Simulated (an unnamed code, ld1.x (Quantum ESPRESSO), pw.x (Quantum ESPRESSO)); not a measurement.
# From atom to crystal: ultrasoft potential for lithium

```
Element                 : lithium (Li)
Generator               : ld1.x (Quantum ESPRESSO) 7.5
Type                    : ultrasoft
Functional              : PBE
Relativity              : scalar-relativistic
Frozen core             : none
Valence charge          : 3
Reference configuration : 1s2 2s0.5 2p0 (charge +0.5)
Partial waves           : 1s (bound): rcut 0.95, rcutus 1.10 bohr; 2s (bound): rcut 0.95, rcutus 1.10 bohr; 2p (bound, empty): rcut 3.70, rcutus 4.45 bohr; 2p channel at 2.2 Ry: rcut 3.70, rcutus 4.45 bohr; 3d channel at 0.25 Ry: rcut 3.00, rcutus 3.45 bohr
Local potential         : all-electron potential smoothed inside 2.55 bohr (lloc = -1)
Core correction         : none
Augmentation charge     : PSQ, radius 0.85 bohr
```

Atomic tests: cutoffs needed: 45 Ry and 70 Ry (the cutoffs (Ry, on a coarse ladder) from which the occupation-weighted sum of valence levels, in a spherical-Bessel basis at the reference potential, stays within 10 and 1 mRy of its value at 400 Ry); ghost test: no extra level below or beside the all-electron valence levels (s, p, d, f tested) (spherical-Bessel basis up to 400 Ry, 20 bohr box); configuration tests: test run stopped at test 3 of 4 (negative rho).

Crystal test: sc Li in pw.x 7.5, no spin, 12³ k-points, Fermi–Dirac smearing 0.01 Ry, cutoffs 85/780 Ry. The lattice is a test structure that the element need not adopt, and mesh and smearing are coarse.

pw.x input:

```
&control
  calculation='scf', prefix='x', pseudo_dir='./', outdir='./tmp', tstress=.true., disk_io='low'
/
&system
  ibrav=0, nat=1, ntyp=1, ecutwfc=85, ecutrho=780, nbnd=8,
  occupations='smearing', smearing='fd', degauss=0.01
/
&electrons
  conv_thr=1e-09, mixing_beta=0.4, electron_maxstep=70
/
ATOMIC_SPECIES
Li 1.0 Li.UPF
CELL_PARAMETERS angstrom
  2.74076239 0.00000000 0.00000000
  0.00000000 2.74076239 0.00000000
  0.00000000 0.00000000 2.74076239
ATOMIC_POSITIONS crystal
Li 0.0000 0.0000 0.0000
K_POINTS automatic
12 12 12 0 0 0
```

```bash
pw.x < Li.scf.in > Li.scf.out
```

Task: How does the run end?

Result: Failed: no self-consistency to 1e-9 Ry within 70 iterations. The largest radius (4.45 bohr) exceeds half the bond length (2.59 bohr), so the spheres overlap, which is one possible source of error among others. Atomic configuration tests: test run stopped at test 3 of 4 (negative rho). The log shows:

```
Message from routine setup:
     using ibrav=0 with symmetry is DISCOURAGED, use correct ibrav instead
     lattice parameter (alat)  =       5.1793  a.u.
     unit-cell volume          =     138.9347 (a.u.)^3
     number of electrons       =         3.00
     number of Kohn-Sham states=            8
     kinetic-energy cutoff     =      85.0000  Ry
     charge density cutoff     =     780.0000  Ry
     scf convergence threshold =      1.0E-09
     Exchange-correlation= PBE
     number of k points=    84  Fermi-Dirac smearing, width (Ry)=  0.0100
     iteration #  1     ecut=    85.00 Ry     beta= 0.40
     total energy              =     -14.52048308 Ry
     estimated scf accuracy    <       0.19064439 Ry
     iteration #  2     ecut=    85.00 Ry     beta= 0.40
     total energy              =     -14.55407431 Ry
     estimated scf accuracy    <       0.13379187 Ry
     iteration #  3     ecut=    85.00 Ry     beta= 0.40
     total energy              =     -14.58754281 Ry
     estimated scf accuracy    <       0.66964583 Ry
     iteration #  4     ecut=    85.00 Ry     beta= 0.40
     total energy              =     -14.81704882 Ry
     estimated scf accuracy    <      18.56959909 Ry
     [... 62 iterations left out ...]
     iteration # 67     ecut=    85.00 Ry     beta= 0.40
     total energy              =     -14.58363592 Ry
     estimated scf accuracy    <       0.14363469 Ry
     iteration # 68     ecut=    85.00 Ry     beta= 0.40
     total energy              =     -14.58169513 Ry
     estimated scf accuracy    <       0.25392786 Ry
     iteration # 69     ecut=    85.00 Ry     beta= 0.40
     total energy              =     -14.57715843 Ry
     estimated scf accuracy    <       0.17444682 Ry
     iteration # 70     ecut=    85.00 Ry     beta= 0.40
     total energy              =     -14.57654349 Ry
     estimated scf accuracy    <       0.04181814 Ry
     convergence NOT achieved after  70 iterations: stopping
```
